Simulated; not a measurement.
The calculation used an electronic-structure code, DFT PBE, scalar-relativistic, plane waves, PAW. Settings: cutoff 420 eV, Γ-centred meshes spaced at most about 0.3 Å⁻¹, and about 0.25 Å⁻¹ or finer for metals (2π included), Gaussian smearing. No spin polarisation in the final relaxations.

Each of these unrelaxed guesses is relaxed in cell and atoms within its symmetry. A guess keeps its type if space group and coordination stay and the shape of the cell changes little (axis ratios within about 15 %, angles within 6°); the volume may change.

1. Mg2Cd3Se5

```cif
data_structure
_symmetry_space_group_name_H-M 'R-3m:H'
_symmetry_Int_Tables_number 166
_cell_length_a 4.1201
_cell_length_b 4.1201
_cell_length_c 50.4607
_cell_angle_alpha 90.000
_cell_angle_beta 90.000
_cell_angle_gamma 120.000
_cell_volume 741.82
loop_
_atom_site_label
_atom_site_type_symbol
_atom_site_symmetry_multiplicity
_atom_site_Wyckoff_symbol
_atom_site_fract_x
_atom_site_fract_y
_atom_site_fract_z
_atom_site_occupancy
Mg1 Mg 6 c 0.33333 0.66667 0.26667 1
Cd1 Cd 3 a 0.00000 0.00000 0.00000 1
Cd2 Cd 6 c 0.00000 0.00000 0.20000 1
Se1 Se 6 c 0.00000 0.00000 0.30000 1
Se2 Se 6 c 0.66667 0.33333 0.23333 1
Se3 Se 3 b 0.33333 0.66667 0.16667 1
```

2. Si5W

```cif
data_structure
_symmetry_space_group_name_H-M 'P-62m'
_symmetry_Int_Tables_number 189
_cell_length_a 5.2738
_cell_length_b 5.2738
_cell_length_c 4.7543
_cell_angle_alpha 90.000
_cell_angle_beta 90.000
_cell_angle_gamma 120.000
_cell_volume 114.52
loop_
_atom_site_label
_atom_site_type_symbol
_atom_site_symmetry_multiplicity
_atom_site_Wyckoff_symbol
_atom_site_fract_x
_atom_site_fract_y
_atom_site_fract_z
_atom_site_occupancy
Si1 Si 3 g 0.67738 0.00000 0.50000 1
Si2 Si 2 c 0.33333 0.66667 0.00000 1
W1 W 1 a 0.00000 0.00000 0.00000 1
```

3. Ge5Mo

```cif
data_structure
_symmetry_space_group_name_H-M 'P-62m'
_symmetry_Int_Tables_number 189
_cell_length_a 5.1690
_cell_length_b 5.1690
_cell_length_c 4.9298
_cell_angle_alpha 90.000
_cell_angle_beta 90.000
_cell_angle_gamma 120.000
_cell_volume 114.07
loop_
_atom_site_label
_atom_site_type_symbol
_atom_site_symmetry_multiplicity
_atom_site_Wyckoff_symbol
_atom_site_fract_x
_atom_site_fract_y
_atom_site_fract_z
_atom_site_occupancy
Ge1 Ge 3 f 0.00000 0.65828 0.00000 1
Ge2 Ge 2 d 0.66667 0.33333 0.50000 1
Mo1 Mo 1 b 0.00000 0.00000 0.50000 1
```

4. La2TaO2

```cif
data_structure
_symmetry_space_group_name_H-M 'P6/mmm'
_symmetry_Int_Tables_number 191
_cell_length_a 4.4965
_cell_length_b 4.4965
_cell_length_c 11.7318
_cell_angle_alpha 90.000
_cell_angle_beta 90.000
_cell_angle_gamma 120.000
_cell_volume 205.42
loop_
_atom_site_label
_atom_site_type_symbol
_atom_site_symmetry_multiplicity
_atom_site_Wyckoff_symbol
_atom_site_fract_x
_atom_site_fract_y
_atom_site_fract_z
_atom_site_occupancy
La1 La 2 d 0.33333 0.66667 0.50000 1
Ta1 Ta 1 b 0.00000 0.00000 0.50000 1
O1 O 2 e 0.00000 0.00000 0.18918 1
```

5. Cu3W2

```cif
data_structure
_symmetry_space_group_name_H-M 'P-4m2'
_symmetry_Int_Tables_number 115
_cell_length_a 3.2365
_cell_length_b 3.2365
_cell_length_c 5.9974
_cell_angle_alpha 90.000
_cell_angle_beta 90.000
_cell_angle_gamma 90.000
_cell_volume 62.82
loop_
_atom_site_label
_atom_site_type_symbol
_atom_site_symmetry_multiplicity
_atom_site_Wyckoff_symbol
_atom_site_fract_x
_atom_site_fract_y
_atom_site_fract_z
_atom_site_occupancy
Cu1 Cu 1 a 0.00000 0.00000 0.00000 1
Cu2 Cu 2 g 0.50000 0.00000 0.63162 1
W1 W 2 g 0.50000 0.00000 0.25601 1
```

Task: Which keep their type?

Result: Guesses 1, 2 and 3 keep their type.

```csv
guess,kept,start group,end group,V start (Å³/atom),V end,"b/a and c/a, end over start",nearest neighbours start,nearest neighbours end
1,yes,R-3m,R-3m,24.7,22.6,"1.00, 1.00","Cd 6, Mg 6, Se 6","Cd 6, Mg 6, Se 6"
2,yes,P-62m,P-62m,19.1,14.0,"1.00, 1.08","Si 12, W 12","Si 12, W 12"
3,yes,P-62m,P-62m,19.0,17.2,"1.00, 1.00","Ge 12, Mo 12","Ge 12, Mo 12"
4,no,P6/mmm,P6/mmm,41.1,51.5,"1.00, 0.64","La 6, O 1, Ta 6","La 6, O 1, Ta 2"
5,no,P-4m2,P-4m2,12.6,15.8,"1.00, 1.28","Cu 4/5, W 7","Cu 4/6, W 9"
```

Neighbours count within 15 % of an atom's shortest distance; end groups are read at 0.02 Å (0.05 Å in metals).

No dispersion correction is applied, so the spacing and binding between layers, chains or molecules are poorly described (La2TaO2 P6/mmm). Spin–orbit coupling, which can matter for Ta and W, is left out. In La2TaO2 P6/mmm an odd number of electrons in the primitive cell allows no gap without spin; a larger cell or a magnetic state could open one. Cells relaxed within their symmetry can be saddle points.

In counts of neighbours, a slash parts the counts of unlike sites.

Timing: 5 of the runs behind this (PBE cell relaxation; inputs of 5 to 10 atoms) took 3 to 11 min of wall time each (median 7.1 min), on 1 to 4 threads of AMD EPYC (Zen 3) or Intel Xeon at 2.5 GHz (Skylake/Cascade Lake). Launch command of the longest: `dft run input.yaml --threads 1 --pin off --max-ram 2560MiB --backend cpu --events-out ev --progress --plain --runs-dir out`. The hosts were shared with other jobs. The program was a development build.
